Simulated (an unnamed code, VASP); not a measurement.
Given: the input of a run of VASP 6.6.1 on AgAu. The cell comes from a database or a generator and needn't be the stable form of this composition.

Contents of INCAR:

```
  PREC = Accurate
  ENCUT = 520
  EDIFF = 1E-7
  ISMEAR = -1
  SIGMA = 0.05
  LREAL = False
  LASPH = True
  NELM = 60
  ALGO = Normal
  ISIF = 2
  LWAVE = False
  LCHARG = False
  GGA = PE
  NBANDS = 18
```

The input KPOINTS:

```
regular mesh
0
Gamma
  9 9 9
```

POSCAR

```
AgAu
1.0
    0.0000000000      2.5837771300      2.5837771300
    2.5837771300      0.0000000000      2.5837771300
    2.5837771300      2.5837771300      0.0000000000
Ag Au
1 1
Direct
    0.5000000000      0.5000000000      0.5000000000
    0.0000000000      0.0000000000      0.0000000000
```

Potentials or basis: VASP PAW PBE potentials, release 64 (Ag, Au).

Launch:

```sh
$ cat potpaw_PBE.64/Ag/POTCAR potpaw_PBE.64/Au/POTCAR > POTCAR
$ mpirun -np 1 vasp_std > vasp.out
```

Q: Set up the same calculation for the unnamed code. Potentials or basis there: unnamed-code PAW (earlier soft set), cutoff 420 eV.

A: As run (cutoffs and basis follow the program's own potentials, and thresholds, step limits or extra output files can differ):

input.yaml

```yaml
crystal:
  lattice:
    - [0.0, 2.58377713, 2.58377713]
    - [2.58377713, 0.0, 2.58377713]
    - [2.58377713, 2.58377713, 0.0]
  atoms:
    - { symbol: Ag, position: [0.5, 0.5, 0.5] }
    - { symbol: Au, position: [0.0, 0.0, 0.0] }
hamiltonian:
  xc: pbe
  pseudopotentials: { kind: paw, paw: { folder: soft_1 } }
kpoints:
  mp_grid: { grid: [9, 9, 9] }
scf:
  occupations: { method: fermi_dirac, width: 0.05 }
output:
  forces: true
  stress: true
  eigenvalues: true
```

Potentials or basis: unnamed-code PAW soft_1.

Launch:

```sh
$ dft run input.yaml --threads 1 --pin off --max-ram 3584MiB --backend cpu --events-out ev --progress --plain --runs-dir out
```

Both were run:

|  | VASP | unnamed code |
| --- | --- | --- |
| Pressure | 26.5 GPa | 27.0 GPa |

The unnamed code's pressure holds a Pulay term of +0.11 GPa for its cutoff of 420 eV, which the other run lacks.

The potentials hold 22 and 38 valence electrons a cell.

Where the unnamed code's input types no cutoff or centring, it takes its own default and a Γ-centred mesh.

The cell lies far from this level's equilibrium.

Pressure is positive in compression.

How long it took:

- unnamed code: 1.3 s of wall time on 1 thread of an Intel Xeon at 2.3 GHz, started by `dft run input.yaml --threads 1 --pin off --max-ram 3584MiB --backend cpu --events-out ev --progress --plain --runs-dir out`.

Each time is that of a single run on a shared host, so it is rough. A run may also have computed things that aren't shown. The unnamed code was a development build. These times show the scale of the cost.
